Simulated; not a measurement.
Input and command of a calculation (plane waves; scalar-relativistic PAW potentials unless the input names others):

```yaml
crystal:
  lattice:
    - [5.2251790446, 0.0, 0.0]
    - [0.0, 5.2251790446, 0.0]
    - [0.0, 0.0, 3.1149041459]
  atoms:
    - { symbol: Zr, position: [0.0, 0.0, 0.0], spin: 0.2 }
    - { symbol: Sb, position: [0.0, 0.5, 0.5], spin: 0.2 }
    - { symbol: Sb, position: [0.5, 0.0, 0.5], spin: 0.2 }
basis:
  ecutwfc: 420
kpoints:
  mp_grid: { grid: [10, 10, 14], shift: [0.5, 0.5, 0.5] }
hamiltonian:
  xc: pbe
  dispersion: d4
scf:
  occupations: { method: gaussian, width: 0.1 }
output:
  forces: true
  eigenvalues: true
  stress: true
magnetization:
  spin_polarized: true
```

```bash
dft run input.yaml --threads 1 --pin off --max-ram 2560MiB --backend cpu --events-out ev --progress --plain --runs-dir out
```

Abridged log:
```
Basis set: ecut = 420 eV, 1659 PW (Γ), exchange–correlation on 72×72×48 points (8 copies of the dense FFT grid, shifted against one another)
Bands: 26, of which v1, the nominal top of the filled ones, is band 21 counted from 1 (20 counted from 0)
Symmetry: 16 space group operations
k-points: 105 of 1400
SCF iter   1: F=—  HF=-17155.199281 eV  |F-HF|=—  |Δ(HF+E_count)|=         —  Δρ=2.19e-2 (↑2.10e-2 ↓2.19e-2) dr2=5.33e0  dr2_m=9.36e-3  M=0.104 μB ∫|m|=0.108 μB  β_m=0.30  ethr=3.10e-3  ⟨swp⟩=5.8  Hψ=25614  notcnv=0
Mixer restart at iter 1: flushing history
spin=Collinear: Kerker preconditioning applied to the charge; magnetization (m = ρ↑ − ρ↓) channel mixes plain (no charge-response kernel on spin).
SCF iter   2: F=—  HF=-17155.121049 eV  |F-HF|=—  |Δ(HF+E_count)|=   7.82e-2  Δρ=1.66e-2 (↑1.59e-2 ↓1.66e-2) dr2=3.32e0  dr2_m=5.11e-3  M=0.084 μB ∫|m|=0.087 μB  β_m=0.65  ethr=3.10e-3  ⟨swp⟩=2.0  Hψ=7996  notcnv=0  defer=91
SCF iter   3: F=—  HF=-17154.415519 eV  |F-HF|=—  |Δ(HF+E_count)|=   7.06e-1  Δρ=4.58e-3 (↑4.58e-3 ↓4.29e-3) dr2=1.32e-1  dr2_m=5.11e-5  M=0.007 μB ∫|m|=0.017 μB  β_m=0.78  ethr=3.10e-3  ⟨swp⟩=4.2  Hψ=12154  notcnv=0  defer=93
SCF iter   4: F=—  HF=-17154.628591 eV  |F-HF|=—  |Δ(HF+E_count)|=   2.13e-1  Δρ=2.38e-3 (↑2.38e-3 ↓2.23e-3) dr2=3.84e-2  dr2_m=1.87e-5  M=0.004 μB ∫|m|=0.008 μB  β_m=0.89  ethr=3.14e-4  ⟨swp⟩=2.2  Hψ=10222  notcnv=0  defer=113
SCF iter   5: F=—  HF=-17154.627357 eV  |F-HF|=—  |Δ(HF+E_count)|=   1.23e-3  Δρ=9.91e-4 (↑9.57e-4 ↓9.91e-4) dr2=1.36e-2  dr2_m=1.18e-6  M=0.001 μB ∫|m|=0.001 μB  β_m=0.94  ethr=9.15e-5  ⟨swp⟩=2.0  Hψ=8437  notcnv=0  defer=114
SCF iter   6: F=—  HF=-17154.631088 eV  |F-HF|=—  |Δ(HF+E_count)|=   3.73e-3  Δρ=3.88e-4 (↑3.88e-4 ↓3.74e-4) dr2=2.20e-3  dr2_m=1.73e-7  M= 0.000 μB ∫|m|=0.000 μB  β_m=0.97  ethr=3.24e-5  ⟨swp⟩=2.0  Hψ=6507  notcnv=0  defer=114
SCF iter   7: F=—  HF=-17154.631491 eV  |F-HF|=—  |Δ(HF+E_count)|=   4.03e-4  Δρ=8.82e-5 (↑8.82e-5 ↓8.58e-5) dr2=6.71e-5  dr2_m=5.32e-8  M= 0.000 μB ∫|m|=0.001 μB  β_m=0.99  ethr=5.25e-6  ⟨swp⟩=2.0  Hψ=7072  notcnv=0  defer=114
SCF iter   8: F=—  HF=-17154.631553 eV  |F-HF|=—  |Δ(HF+E_count)|=   6.19e-5  Δρ=2.76e-5 (↑2.54e-5 ↓2.76e-5) dr2=5.19e-6  dr2_m=8.26e-9  M= 0.000 μB ∫|m|=0.000 μB  β_m=0.99  ethr=1.60e-7  ⟨swp⟩=2.0  Hψ=7097  notcnv=0  defer=112
SCF iter   9: F=—  HF=-17154.631557 eV  |F-HF|=—  |Δ(HF+E_count)|=   4.20e-6  Δρ=5.66e-6 (↑5.66e-6 ↓5.09e-6) dr2=1.27e-7  dr2_m=6.06e-10  M= 0.000 μB ∫|m|=0.000 μB  β_m=1.00  ethr=1.24e-8  ⟨swp⟩=2.0  Hψ=6924  notcnv=0  defer=112
SCF iter  10: F=—  HF=-17154.631558 eV  |F-HF|=—  |Δ(HF+E_count)|=   3.11e-7  Δρ=1.26e-6 (↑1.26e-6 ↓1.17e-6) dr2=6.39e-9  dr2_m=2.61e-11  M= 0.000 μB ∫|m|=0.000 μB  β_m=1.00  ethr=3.02e-10  ⟨swp⟩=2.1  Hψ=7741  notcnv=0  defer=112
SCF iter  11: F=-17154.631558 eV  HF=-17154.631558 eV  |F-HF|=2.56e-9  |Δ(HF+E_count)|=   1.23e-8  Δρ=5.58e-7 (↑5.41e-7 ↓5.58e-7) dr2=3.03e-9  dr2_m=2.06e-13  M= 0.000 μB ∫|m|=0.000 μB  ethr=1.52e-11  ⟨swp⟩=5.1  Hψ=19898  notcnv=0
SCF 1 converged in 11 iterations: F = -17154.631558 eV  dr2 = 3.03e-9
WARN: the starting moments were not kept: the SCF closed with an absolute magnetisation of 6.5e-7 μB, where they sum to 0.6 μB in size (3 sites). That is at most 0.1 of that sum. Measured as dr2_m measures the in/out step, that magnetisation stands 4.5e-14 eV from none, at or under the dr2_threshold of 1.0e-7 eV: it is no larger than a step whose dr2_m would equal this threshold. The system may hold no moment; this SCF shows only that its start led to no more than that. To try another start: raise the starting moments (crystal.atoms[].spin, magnetization.per_species, magnetization.initial_magn ...
SCF converged after 11 iterations
Magnetization:  0.0000 μB (21.0000 up, 21.0000 down)
Absolute magnetization: 0.0000 μB (∫|ρ↑−ρ↓|, with the PAW one-centre terms)
Spin contamination: 0.0000 ħ² per cell (⟨S²⟩ above its minimum at these occupations)
Per-site moments (μB) at R_I (Å): [(-3.26785769e-7, 1.25465663), (4.36605341e-8, 1.25465663), (4.36605341e-8, 1.25465663)]
Free energy (F): -17154.631558 eV
Harris-Foulkes:  -17154.631558 eV  (|F-HF|=2.56e-9)
Internal energy: -17154.622962 eV  (E = F + TS)
E sigma→0 (E₀):  -17154.627260 eV
Entropy (-TS):   -0.008596 eV (-2.865 meV/atom)
Fermi energy:    10.953345 eV
  E_disp       = -1.168404  (pairwise vdW)
--- Forces (eV/Å), atoms counted from 1 ---
  atom   1  Zr     0.00000000     0.00000000     0.00000000
  atom   2  Sb     0.00000000     0.00000000     0.00000000
  atom   3  Sb     0.00000000     0.00000000     0.00000000
--- Stress (GPa, compression-positive) ---
       -2.428499       0.000000       0.000000
        0.000000      -2.428499       0.000000
        0.000000       0.000000      -1.860666
  P = ⅓ Tr σ = -2.2392 GPa (-22.392 kbar)
```

Apart from outputs, empty bands and the relaxation, which only the reference makes, the input differs from a reference run on usual settings in kpoints.mp_grid.shift: not typed → [0.5, 0.5, 0.5]; magnetization: not typed → {"spin_polarized": true} (small starting moments); hamiltonian.dispersion: not typed → "d4". The reference, at the same geometry, ended its own course with pressure -0.01 GPa, largest force 0.000 eV/Å, no gap on the mesh. This run converged in 11 SCF iterations with an energy at zero smearing 392 meV/atom below the reference's (the Hamiltonian itself differs), pressure -2.24 GPa, largest force 0.000 eV/Å, no gap on the mesh.

It took 15 s on 1 thread of Intel(R) Xeon(R) 6975P-C (Granite Rapids), on a shared host, peak memory 0.65 GiB.